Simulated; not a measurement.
Theory: DFT PBE, scalar-relativistic, plane waves, PAW. Settings: cutoff 420 eV, Γ-centred meshes spaced at most about 0.3 Å⁻¹, and about 0.25 Å⁻¹ or finer for metals (2π included), Gaussian smearing. No spin polarisation.

Temperature and zero-point effects are left out.

Question: Order these relaxed structures of Lu3AlAs4 by energy, lowest first, with the energy over the lowest of them.
A.

```
Lu Al As
1.0
    -3.49221    3.49221    3.49221
     3.49221   -3.49221    3.49221
     3.49221    3.49221   -3.49221
Lu Al As
3 1 4
Cartesian
  0.0000 3.4922 0.0000
  3.4922 0.0000 0.0000
  0.0000 0.0000 3.4922
  0.0000 0.0000 0.0000
  1.4501 1.4501 1.4501
  2.0421 2.0421 -2.0421
  -2.0421 2.0421 2.0421
  2.0421 -2.0421 2.0421
```

B.

```
Lu Al As
1.0
    -2.82552    2.82552    5.61749
     2.82552   -2.82552    5.61749
     2.82552    2.82552   -5.61749
Lu Al As
3 1 4
Direct
  0.25000 0.75000 0.50000
  0.50000 0.50000 0.00000
  0.75000 0.25000 0.50000
  0.00000 0.00000 0.00000
  0.00000 0.50000 0.50000
  0.24055 0.24055 0.00000
  0.50000 0.00000 0.50000
  0.75945 0.75945 0.00000
```

C.

```
Lu Al As
1.0
     3.97641    0.00000    0.00000
     0.00000    3.97641    0.00000
     0.00000    0.00000   11.29728
Lu Al As
3 1 4
Cartesian
  1.9882 1.9882 8.4902
  0.0000 0.0000 5.6486
  1.9882 1.9882 2.8071
  0.0000 0.0000 0.0000
  0.0000 0.0000 2.7375
  1.9882 1.9882 0.0000
  0.0000 0.0000 8.5597
  1.9882 1.9882 5.6486
```

Answer: C (0 meV/atom), B (16 meV/atom), A (141 meV/atom). Forms: C P4/mmm; B I4/mmm; A I-43m. Counting As atoms around Al and Lu (those within 1.25 times the shortest such distance or 1.15 times the sum of covalent radii; a plus sign parts nearer from farther groups): C has Lu 6, Al 6; B has Lu 6, Al 6; A has Lu 4+4, Al 4. All come from invented guesses. The lowest form computed isn't among them: it has Lu and Al ordered on rock salt sites, space group Pmm2 (No. 25), 22.5 Å³/atom and lies 5 meV/atom below the best shown.

For metals, differences of a few meV/atom aren't resolved. Cells relaxed within their symmetry can be saddle points. Some structure types and database cells were kept out of the candidates from the start, so a known form may be missing.
